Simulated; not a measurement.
# perovskite-structured LaTiO3

The computed numbers are results of PBE, scalar-relativistic (collinear spin) in a plane-wave PAW code at 420 eV, 8×8×8 k-mesh, Gaussian smearing of 0.05 eV; PAW files: the program's generated set soft_2.

```
CELL_PARAMETERS angstrom
3.95356 0.00000 0.00000
0.00000 3.95356 0.00000
0.00000 0.00000 3.95356
ATOMIC_POSITIONS crystal
La 0.00000 0.00000 0.00000
Ti 0.50000 0.50000 0.50000
O 0.00000 0.50000 0.50000
O 0.50000 0.50000 0.00000
O 0.50000 0.00000 0.50000
```

The start was a prototype's sites filled with these elements; the Crystallography Open Database holds the compound in this structure. The ideal cubic cell shuts out tilts of the octahedra, which such structures often take.

Magnetic state: non-magnetic, site spin moments none.

Which orbitals carry the states at the Fermi level, and how many states are there?

Within 0.1 eV of it: Ti 3d 57 %, La 4f 19 %, La 5d 18 % (shares among the projected shells). The density of states at the Fermi level is about 2.2 states/eV per cell, averaged over 0.3 eV.

Density of states (tetrahedra, averaged over 0.3 eV; states/eV per cell of 5 atoms; energy in eV from the Fermi level; projections on Löwdin-orthogonalised atomic orbitals, summed over sites):

```tsv
E	total	O 2p	La 4f up	La 4f down	La 5d down	La 5d up	Ti 3d up	Ti 3d down
-5.80	1.9	1.5	0.0	0.0	0.1	0.1	0.1	0.1
-5.50	2.8	2.3	0.0	0.0	0.1	0.1	0.1	0.1
-5.20	2.8	2.4	0.0	0.0	0.1	0.1	0.0	0.0
-4.90	5.2	4.6	0.1	0.1	0.1	0.1	0.1	0.1
-4.60	5.5	4.9	0.0	0.0	0.1	0.1	0.1	0.1
-4.30	5.8	5.3	0.0	0.0	0.1	0.1	0.1	0.1
-4.00	3.1	2.9	0.0	0.0	0.0	0.0	0.0	0.0
-3.70	0.2	0.2	0.0	0.0	0.0	0.0	0.0	0.0
-3.40	0.0	0.0	0.0	0.0	0.0	0.0	0.0	0.0
-3.10	0.0	0.0	0.0	0.0	0.0	0.0	0.0	0.0
-2.80	0.0	0.0	0.0	0.0	0.0	0.0	0.0	0.0
-2.50	0.0	0.0	0.0	0.0	0.0	0.0	0.0	0.0
-2.20	0.0	0.0	0.0	0.0	0.0	0.0	0.0	0.0
-1.90	0.0	0.0	0.0	0.0	0.0	0.0	0.0	0.0
-1.60	0.0	0.0	0.0	0.0	0.0	0.0	0.0	0.0
-1.30	0.0	0.0	0.0	0.0	0.0	0.0	0.0	0.0
-1.00	0.0	0.0	0.0	0.0	0.0	0.0	0.0	0.0
-0.70	0.5	0.0	0.0	0.0	0.0	0.0	0.2	0.2
-0.40	1.4	0.1	0.1	0.1	0.1	0.1	0.5	0.5
-0.10	1.9	0.1	0.2	0.2	0.1	0.1	0.6	0.6
0.20	3.0	0.2	0.4	0.4	0.3	0.3	0.7	0.7
0.50	8.1	0.3	2.4	2.4	0.5	0.5	0.9	0.9
0.80	14.5	0.3	6.2	6.2	0.2	0.2	0.7	0.7
1.10	23.4	0.5	10.4	10.4	0.2	0.2	0.8	0.8
1.40	12.3	1.1	2.6	2.6	0.4	0.4	2.5	2.5
1.70	3.1	0.4	0.3	0.3	0.4	0.4	0.6	0.6
2.00	1.5	0.2	0.1	0.1	0.4	0.4	0.1	0.1
2.30	3.7	0.4	0.1	0.1	0.8	0.8	0.6	0.6
2.60	5.7	0.5	0.1	0.1	1.3	1.3	0.9	0.9
2.90	5.1	0.5	0.0	0.0	1.5	1.5	0.5	0.5
3.20	5.2	0.6	0.0	0.0	1.6	1.6	0.5	0.5
3.50	4.9	0.6	0.0	0.0	1.5	1.5	0.5	0.5
3.80	6.0	0.8	0.0	0.0	1.9	1.9	0.5	0.5
4.10	5.5	0.8	0.0	0.0	1.8	1.8	0.4	0.4
4.40	3.6	0.6	0.0	0.0	1.0	1.0	0.4	0.4
4.70	1.6	0.3	0.0	0.0	0.2	0.2	0.4	0.4
5.00	1.3	0.3	0.0	0.0	0.0	0.0	0.4	0.4
```

With 41 valence electrons in the calculation's cell and no magnetic order, the bands, two electrons each, can't all be full or empty: band theory demands a metal. (Only strong correlation, outside this picture, could make a Mott insulator of it.)

Scalar-relativistic only: spin–orbit splittings of the heavy atoms' levels are missing.

The run behind this (5 atoms in its input, 2 SCF iterations) took 16 s (wall time) on 4 threads of AMD EPYC 7R43 (Zen 3), with a peak memory of 0.57 GiB. Command: `dft run input.yaml --threads 4 --pin off --max-ram 8192MiB --backend cpu --events-out ev --progress --plain --runs-dir out`. The host was shared, and the program was a development build.
